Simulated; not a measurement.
**Structure search for Ba₃SbS₂**

Theory: DFT PBE, scalar-relativistic, plane waves, PAW. All cells share a 420 eV cutoff and Γ-centred k meshes spaced at most about 0.3 Å⁻¹ (about 0.25 or finer for metals, 2π included). No spin polarisation.

Formation energies are uncorrected and refer to the elements' standard structures at the same level.

Temperature and zero-point effects are left out. The comparison covers the computed candidates alone. These runs have no spin–orbit coupling, which can matter for Sb. In P-3m1, R-3m, P6/mmm, P4/mmm an odd number of electrons in the primitive cell allows no gap without spin; a larger cell or a magnetic state could open one. A magnetic state wasn't ruled out in cells without spin, among them P-3m1, R-3m, P6/mmm, P4/mmm. The reference form of S is held partly by dispersion forces, which this level lacks.

Invented guesses were relaxed alike, and ends that match in structure were merged. ΔE counts from the first row. Coordination counts S or Sb atoms around Ba (for each partner element, those within 1.25 times its shortest distance or 1.15 times the sum of covalent radii, where it is the nearest in units of that sum or under 1.3; a plus sign parts groups by distance over the sum of covalent radii; a slash parts the counts of unlike sites). The ends were matched against large subsets of the Crystallography Open Database and the Materials Project, so a missing match doesn't prove that a structure is unreported.

```
#            reached from  type and space group  atoms  Å³/atom  coordination  ΔE (meV/atom)  gap on mesh (eV)  in databases
1   Li3LaBi2 type (P-3m1)       P-3m1 (No. 164)      6     36.6          Ba 6              0              0.00      no match
2             random cell        R-3m (No. 166)      6     36.2          Ba 6             26              0.00      no match
3  EuCu3Pd2 type (P6/mmm)      P6/mmm (No. 191)      6     38.8        Ba 4+4            275              0.00      no match
4  Er2Mg3Ru type (P4/mmm)      P4/mmm (No. 123)      6     43.6        Ba 2/5            468              0.00      no match
```

The lowest: Space group P-3m1 (No. 164), trigonal, a = 4.560 Å, c = 12.180 Å. Ba on a site of symmetry 3m has 3 S at 3.21 Å and 3 Sb at 3.56 Å; Ba on a site of symmetry -3m is surrounded by 6 S at 3.22 Å; Sb has 6 Ba at 3.56 Å; S has 6 Ba at 3.21–3.22 Å. Its energy over the elements is −1.66 eV/atom. A negative formation energy is needed for stability but isn't enough: competing phases decide. An observed structure of this formula, if there is one, may be missing.

```cif
data_structure
_symmetry_space_group_name_H-M 'P-3m1'
_symmetry_Int_Tables_number 164
_cell_length_a 4.5599
_cell_length_b 4.5599
_cell_length_c 12.1801
_cell_angle_alpha 90.000
_cell_angle_beta 90.000
_cell_angle_gamma 120.000
_cell_volume 219.33
loop_
_atom_site_label
_atom_site_type_symbol
_atom_site_symmetry_multiplicity
_atom_site_Wyckoff_symbol
_atom_site_fract_x
_atom_site_fract_y
_atom_site_fract_z
_atom_site_occupancy
Ba1 Ba 2 d 0.33333 0.66667 0.80316 1
Ba2 Ba 1 b 0.00000 0.00000 0.50000 1
Sb1 Sb 1 a 0.00000 0.00000 0.00000 1
S1 S 2 d 0.33333 0.66667 0.34785 1
```

The second: Space group R-3m (No. 166), trigonal, a = 4.486 Å, c = 37.352 Å. Ba on a site of symmetry 3m has 3 S at 3.21 Å and 3 Sb at 3.57 Å; Ba on a site of symmetry -3m is surrounded by 6 S at 3.20 Å; Sb has 6 Ba at 3.57 Å, 2 S at 4.35 Å and 6 Sb at 4.49 Å; S has 6 Ba at 3.20–3.21 Å and 1 Sb at 4.35 Å. Counting S or Sb atoms around Ba, the first and the second both have Ba 6. Cells relaxed within their symmetry can be saddle points. Some types were kept out of the candidates beforehand, so the set may lack a known form.
